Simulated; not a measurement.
**O started in the widest void in zincblende MgS, 65 atoms, charge 0**

All numbers come from an electronic-structure code (PAW, plane waves, no spin–orbit coupling) at the single k point (¼, ¼, ¼) without its symmetry partners. The atoms were relaxed with PBEsol in a fixed cell; other functionals are single points on those atoms unless said otherwise. The valence top and gap of the host come from its small cell on a dense mesh, with the band extrema sought between the mesh points, lined up by the mean potential, PBEsol gap 3.32 eV, r²SCAN gap 4.17 eV.

Cell: a = 11.303 Å, b = 11.303 Å, c = 11.303 Å, α = 90.00°, β = 90.00°, γ = 90.00°.

Nearest atoms after relaxation, from the placed atom (for vacancies from the middle of the vacant sites): Mg at 2.02 Å, Mg at 2.10 Å, Mg at 2.10 Å, Mg at 2.10 Å, S at 2.96 Å, S at 2.97 Å, S at 2.99 Å, S at 3.03 Å.

Chemical potentials μ are those of reference phases of the elements at zero temperature by the same functional (the usual solids, diamond for C, grey Sn, and the molecules H2, N2, O2, F2, Cl2, Br2 and S8).

```tsv
functional	E(defect) − E(host) − Σ nμ + q·E_VBM (eV)	monopole (eV)	alignment (eV)	formation energy at E_F = VBM (eV)	moment (μB)	wall time, shared host
PBEsol	1.49	0.00	0.00	1.49	0 (no spin)	16 s on NVIDIA H100 (relaxation)
```

(1) Estimate the formation energy and moment that r²SCAN gives on these atoms.

r²SCAN one-electron levels near the gap (the ten most localised at most), from the host's valence top:

```csv
level (eV),spin,filling,atoms sharing it,element of the atom with most weight
-0.21,both,2.00,30.3,spread
-0.15,both,2.00,10.6,S
-0.08,both,2.00,22.1,spread
-0.08,both,2.00,24.4,spread
-0.07,both,2.00,22.5,spread
-0.01,both,2.00,8.3,O
0.08,both,1.99,13.5,S
0.09,both,1.99,13.2,S
0.14,both,0.94,11.6,O
0.14,both,1.08,12.4,O
```

The charge may sit partly in a band of the host, at the cell's one k point and not at the band edge; then the formation energy is too high and the charge correction doesn't apply as it stands.

The runs had no spin polarisation though PBEsol leaves holes or close levels at the Fermi level; a state of higher spin may be lower.

All elements are taken at their own reference at once; growth conditions shift these energies, within the limits that competing phases set.

One k point and a cell of this size can leave errors of several tenths of an eV in such numbers.

Answers

(1) 1.93 eV at E_F = VBM, moment 0 (no spin).
